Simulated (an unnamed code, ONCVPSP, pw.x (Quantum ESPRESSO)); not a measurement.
# pw.x on fcc Pa: one setting changed

Potential: optimised norm-conserving Vanderbilt (ONCV), ONCVPSP 4.0.1.1 (patched build), PBE; core [Xe] 4f14 5d10, reference 5f2 6s2 6p6 6d1 7s2; waves: 6s+7s: rc 2.90 bohr, ncon 4, nbas 7, qcut 4.9 1/bohr, 2 projectors; 6p: rc 2.86 bohr, ncon 4, nbas 7, qcut 4.5 1/bohr, 2 projectors, debl 2.1 Ha; 6d: rc 3.12 bohr, ncon 4, nbas 9, qcut 3 1/bohr, 1 projector; 5f: rc 2.18 bohr, ncon 4, nbas 8, qcut 8.4 1/bohr, 2 projectors, debl 2 Ha; local part: polynomial inside 1.98 bohr (lpopt 5, dvloc0 0 Ha); core correction: Teter function, fcfact 3.75, rcfact 1.45.

The reference run (k-mesh 12³, cutoffs 70/280 Ry, Fermi–Dirac 0.01 Ry, mixing_beta 0.4, conv_thr 1e-9, no spin) gives 1.09 GPa at 25.207 Å³/atom, where all-electron LAPW gives 0.66 GPa. This run, with its own iteration cap, changes startingwfc to random.

```
&control
  calculation='scf', prefix='x', pseudo_dir='./', outdir='./tmp', tstress=.true., disk_io='none'
/
&system
  ibrav=0, nat=1, ntyp=1, ecutwfc=70, ecutrho=280, nbnd=14,
  occupations='smearing', smearing='fd', degauss=0.01
/
&electrons
  conv_thr=1e-09, mixing_beta=0.4, electron_maxstep=50, startingwfc='random'
/
ATOMIC_SPECIES
Pa 1.0 Pa.UPF
CELL_PARAMETERS angstrom
  0.00000000 2.32718221 2.32718221
  2.32718221 0.00000000 2.32718221
  2.32718221 2.32718221 0.00000000
ATOMIC_POSITIONS crystal
Pa 0.0000 0.0000 0.0000
K_POINTS automatic
12 12 12 0 0 0
```

```bash
pw.x < Pa.scf.in > Pa.scf.out
```

How does the run end?

It converges in 10 iterations; the free energy moves by +0.0 meV/atom and the pressure by +0.00 GPa. The result is that of the reference run.

```
Message from routine setup:
     using ibrav=0 with symmetry is DISCOURAGED, use correct ibrav instead
     lattice parameter (alat)  =       6.2193  a.u.
     unit-cell volume          =     170.1053 (a.u.)^3
     number of electrons       =        13.00
     number of Kohn-Sham states=           14
     kinetic-energy cutoff     =      70.0000  Ry
     charge density cutoff     =     280.0000  Ry
     scf convergence threshold =      1.0E-09
     Exchange-correlation= PBE
     number of k points=    72  Fermi-Dirac smearing, width (Ry)=  0.0100
     iteration #  1     ecut=    70.00 Ry     beta= 0.40
     total energy              =     -96.55260760 Ry
     estimated scf accuracy    <       0.44134542 Ry
     iteration #  2     ecut=    70.00 Ry     beta= 0.40
     total energy              =     -96.63478391 Ry
     estimated scf accuracy    <       0.00189589 Ry
     iteration #  3     ecut=    70.00 Ry     beta= 0.40
     c_bands:  1 eigenvalues not converged
     c_bands:  4 eigenvalues not converged
     total energy              =     -96.64007027 Ry
     estimated scf accuracy    <       0.00098194 Ry
     [... 4 iterations left out ...]
     iteration #  8     ecut=    70.00 Ry     beta= 0.40
     total energy              =     -96.64043811 Ry
     estimated scf accuracy    <       0.00000010 Ry
     iteration #  9     ecut=    70.00 Ry     beta= 0.40
     total energy              =     -96.64043811 Ry
     estimated scf accuracy    <       0.00000001 Ry
     iteration # 10     ecut=    70.00 Ry     beta= 0.40
     the Fermi energy is    20.1053 ev
!    total energy              =     -96.64043811 Ry
     estimated scf accuracy    <          4.0E-11 Ry
     smearing contrib. (-TS)   =      -0.00805678 Ry
     The total energy is F=E-TS. E is the sum of the following terms:
     one-electron contribution =       6.46291354 Ry
     hartree contribution      =       7.10486991 Ry
     xc contribution           =     -22.10466394 Ry
     ewald contribution        =     -88.09550084 Ry
     convergence has been achieved in  10 iterations
          total   stress  (Ry/bohr**3)                   (kbar)     P=       10.90
     Message from routine punch:
     Nothing written, as per user request (disk_io='none')
```

The run took about 68 s on one core of a shared host (Neoverse-N1, 64 threads, 124 GiB, load 57).

Quantum ESPRESSO was version 7.5.
